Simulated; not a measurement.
A relaxed cell of W₂N is given with its symmetry left out. The cell was found from a structure generator's guess, not taken from experiment.

Level of theory: DFT PBE, scalar-relativistic, plane waves, PAW. Cutoff 420 eV, Γ-centred mesh, Gaussian smearing, no spin polarisation.

```xyz
3
Lattice="1.4488 0.8365 5.0499 -1.4488 0.8365 5.0499 0.0000 -1.6730 5.0499" Properties=species:S:1:pos:R:3 pbc="T T T"
W     0.0000    0.0000    3.9117
W     0.0000    0.0000   11.2379
N     0.0000    0.0000    7.5748
```

The zero of energy is the elements' standard structures at the same level (N₂ as a molecule); no fitted shifts are applied.

(1) What space group does it have?

(2) How far does it lie from the elements in energy?

(3) Is it a metal?

## Answers

(1) R-3m (No. 166), the anti-cadmium chloride type. Conventional cell: a = 2.898 Å, c = 15.150 Å. W has 3 N at 2.17 Å, 9 W at 2.82–2.90 Å and 3 W at 3.24 Å; around N lie 6 W at 2.17 Å.

(2) −0.08 eV/atom. Whether it is stable depends on the other phases of the system, which aren't compared here.

(3) Yes, bands cross the Fermi level on the 18×18×18 mesh.

The last run used an 18×18×18 mesh for its 3-atom cell and Gaussian smearing of 0.10 eV. Spin–orbit coupling, which can matter for W, is left out. This cell was reached by moving the atoms of another relaxed cell at random and relaxing again, last within the group found; it had no such test of its own.

Wall-clock times with 3 atoms in the input, where recorded: PBE single point (2 runs), 3.4 to 6.2 s each; PBE cell relaxation (2 runs), 13 s to 3.9 min each. They ran on one thread of AMD EPYC (Zen 3). Launch command: `dft run input.yaml --threads 1 --pin off --max-ram 2560MiB --backend cpu --events-out ev --progress --plain --runs-dir out`. Each time covers all that its run computed. The hosts were shared, so the times are rough. The program was a development build.
